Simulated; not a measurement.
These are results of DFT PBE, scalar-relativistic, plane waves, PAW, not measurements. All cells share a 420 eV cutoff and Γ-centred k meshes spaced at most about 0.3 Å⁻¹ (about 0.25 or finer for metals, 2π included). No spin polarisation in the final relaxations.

All energies are static (0 K, no zero-point motion). All come from trial cells, and lower structures may exist.

Question: These unrelaxed guesses for Sn2Bi2O are each relaxed within their symmetry. Order them by the energy at which they end, lowest first.
A.

Space group P-6m2 (No. 187). a = 4.226 Å, b = 4.226 Å, c = 8.551 Å, α = 90.00°, β = 90.00°, γ = 120.00°
```tsv
atom	site	symmetry	x	y	z
Sn	1e	-6m2	0.6667	0.3333	0.0000
Sn	1a	-6m2	0.0000	0.0000	0.0000
Bi	2h	3m.	0.3333	0.6667	0.2055
O	1b	-6m2	0.0000	0.0000	0.5000
```

B.

Space group P4/mmm (No. 123). a = 4.539 Å, b = 4.539 Å, c = 6.099 Å, α = 90.00°, β = 90.00°, γ = 90.00°
```tsv
atom	site	symmetry	x	y	z
Sn	2e	mmm.	0.5000	0.0000	0.5000
Bi	2h	4mm	0.5000	0.5000	0.7053
O	1a	4/mmm	0.0000	0.0000	0.0000
```

C.

Space group P-3m1 (No. 164). a = 4.687 Å, b = 4.687 Å, c = 7.213 Å, α = 90.00°, β = 90.00°, γ = 120.00°
| atom | site | symmetry | x | y | z |
| --- | --- | --- | --- | --- | --- |
| Sn | 2d | 3m. | 0.3333 | 0.6667 | 0.9483 |
| Bi | 2d | 3m. | 0.3333 | 0.6667 | 0.4739 |
| O | 1b | -3m. | 0.0000 | 0.0000 | 0.5000 |

Answer: C (ends in P-3m1, 0 meV/atom), B (ends in P4/mmm, 0.36 eV/atom), A (ends in P-6m2, 0.40 eV/atom).

These runs have no spin–orbit coupling, which can matter for Bi. O stands nearly free of neighbours here, and without spin polarisation the energy of such atoms comes out too high. Cells relaxed within their symmetry can be saddle points. Some types were kept out of the candidates beforehand, so the set may lack a known form.

Run times: 3 of the runs behind this (PBE cell relaxation; inputs of 5 atoms) took 98 s to 4.2 min of wall time each, on one thread of Intel Xeon at 2.7 GHz. Launch command: `dft run input.yaml --threads 1 --pin off --max-ram 2560MiB --backend cpu --events-out ev --progress --plain --runs-dir out`. The hosts were shared, so the times are rough. The program was a development build.
